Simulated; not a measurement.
Level of theory: DFT PBE, scalar-relativistic, plane waves, PAW. Settings: cutoff 420 eV, Γ-centred meshes spaced at most about 0.3 Å⁻¹ (2π included), Gaussian smearing. No spin polarisation in the final relaxations.

All energies are static (0 K, no zero-point motion).

Two relaxed structures of Cd₄Se₃S:

A.

```yaml
crystal:
  lattice:
    - [4.33651, 0.00000, 0.00000]
    - [0.00000, 4.33651, 0.00000]
    - [0.00000, 0.00000, 12.23262]
  atoms:
    - { symbol: Cd, position: [0.50000, 0.00000, 0.88435] }
    - { symbol: Cd, position: [0.00000, 0.50000, 0.11565] }
    - { symbol: Cd, position: [0.50000, 0.00000, 0.37166] }
    - { symbol: Cd, position: [0.00000, 0.50000, 0.62834] }
    - { symbol: Se, position: [0.50000, 0.50000, 0.24357] }
    - { symbol: Se, position: [0.00000, 0.00000, 0.50000] }
    - { symbol: Se, position: [0.50000, 0.50000, 0.75643] }
    - { symbol: S, position: [0.00000, 0.00000, 0.00000] }
```

B.

```yaml
crystal:
  lattice:
    - [4.33486, 0.00000, 0.00000]
    - [-2.16743, 3.75410, 0.00000]
    - [0.00000, 0.00000, 14.15424]
  atoms:
    - { symbol: Cd, position: [0.33333, 0.66667, 0.99217] }
    - { symbol: Cd, position: [0.33333, 0.66667, 0.50239] }
    - { symbol: Cd, position: [0.66667, 0.33333, 0.24737] }
    - { symbol: Cd, position: [0.66667, 0.33333, 0.75754] }
    - { symbol: Se, position: [0.33333, 0.66667, 0.18220] }
    - { symbol: Se, position: [0.33333, 0.66667, 0.69206] }
    - { symbol: Se, position: [0.66667, 0.33333, 0.43708] }
    - { symbol: S, position: [0.66667, 0.33333, 0.93919] }
```

Question: Which would you expect to be lower, and how large is the difference?

Answer: They are level within the accuracy (2 meV/atom apart, with A the lower in these runs). A has Se and S ordered on zinc blende sites, space group P-4m2 (No. 115), 28.8 Å³/atom and a gap of 0.59 eV on its mesh; B has Se and S ordered on wurtzite sites, space group P3m1 (No. 156), 28.8 Å³/atom and a gap of 0.59 eV. In A, Cd on its first site has 2 S at 2.59 Å and 2 Se at 2.67 Å; around Se on a site of symmetry 2mm lie 4 Cd at 2.67–2.68 Å; S has 4 Cd at 2.59 Å; 2 more sites not described. In B, Cd on its first site has 3 S at 2.61 Å and 1 Se at 2.69 Å; around Se on its first site lie 4 Cd at 2.67–2.69 Å; around S lie 4 Cd at 2.57–2.61 Å; 5 more sites not described. Both come from invented guesses.

Kohn–Sham gaps at this level usually fall short of measured ones. Cells relaxed within their symmetry can be saddle points.

The near-degeneracy follows from how little separates the two frameworks: both are built from corner-sharing tetrahedra, and zinc blende and wurtzite stacking differ only beyond the nearest neighbours. The matching volumes and gaps fit this, with band edges expected to be mainly anion p in the valence band and Cd s with anion s in the conduction band.

Within each structure, the Cd–S contacts are shorter than the Cd–Se ones because sulfur has the smaller valence shell. The mismatch is probably taken up largely by bending of the soft tetrahedral angles, which lets each bond stay near its preferred length.

CdS and CdSe both commonly crystallise as wurtzite, but a difference of 2 meV/atom neither contradicts that preference nor establishes a zinc blende ground state. Since the sulfur layers are also oriented differently relative to the tetrahedra, giving Cd different mixed surroundings, the difference cannot be assigned to stacking alone.

Run times: of two of the runs behind this (PBE cell relaxation; inputs of 8 atoms), the shorter took 9.4 min of wall time and the longer 11 min, on one thread of AMD EPYC (Zen 3). Launch command: `dft run input.yaml --threads 1 --pin off --max-ram 2560MiB --backend cpu --events-out ev --progress --plain --runs-dir out`. The hosts were shared with other jobs. The program was a development build.
